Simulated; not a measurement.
**Ionic part of the dielectric constant of ZnCl2, mode by mode**

Theory: DFT PBE, scalar-relativistic, plane waves, PAW. Settings: 420 eV plane-wave cutoff, Γ-centred 6×6×4 mesh, fixed occupations. No spin polarisation. Phonons by linear response, acoustic sum rule imposed.

Space group P3_121 (No. 152), trigonal, a = 6.351 Å, c = 7.304 Å. Zn is surrounded by 4 Cl at 2.29–2.31 Å; Cl has 2 Zn at 2.29–2.31 Å.

It was reached by relaxing an invented guess, and it needn't be the stable form of this composition. Modes under 40 cm⁻¹ are poorly fixed.

The primitive cell has V = 255.12 Å³ and ε∞,zz = 2.948. Each polar mode adds Δε = (4.92064×10⁷/V)·S/ν² along z, with S its oscillator strength in e²/amu, ν in cm⁻¹ and V in Å³.

Problem. From these modes, find each Δε and ε0,zz.
```csv
ν (cm⁻¹),S_zz (e²/amu)
71.36,0.02549
112.59,0.00902
227.61,0.1415
276.30,0.2987
```

Solution.
| ν (cm⁻¹) | Δε |
| --- | --- |
| 71.36 | 0.97 |
| 112.59 | 0.14 |
| 227.61 | 0.53 |
| 276.30 | 0.75 |

The sum is 2.39, so ε0,zz = 5.34; the run's tensor has 5.33.

Problem. Where do the longitudinal modes lie for a wave vector along z?

Solution. At 78.45, 114.53, 237.85, 318.01 cm⁻¹. The Lyddane–Sachs–Teller product Π(ν_LO/ν_TO)² = 1.81 agrees with ε0/ε∞ = 1.81.

The PBE phonon run behind this took 7.2 min of wall time on 4 threads of Arm Neoverse V1, with a peak memory of 3.9 GiB. Command: `dft run input.yaml --threads 4 --pin off --max-ram 8192MiB --backend cpu --events-out ev --progress --plain --runs-dir out`. The host was shared, and the program was a development build.
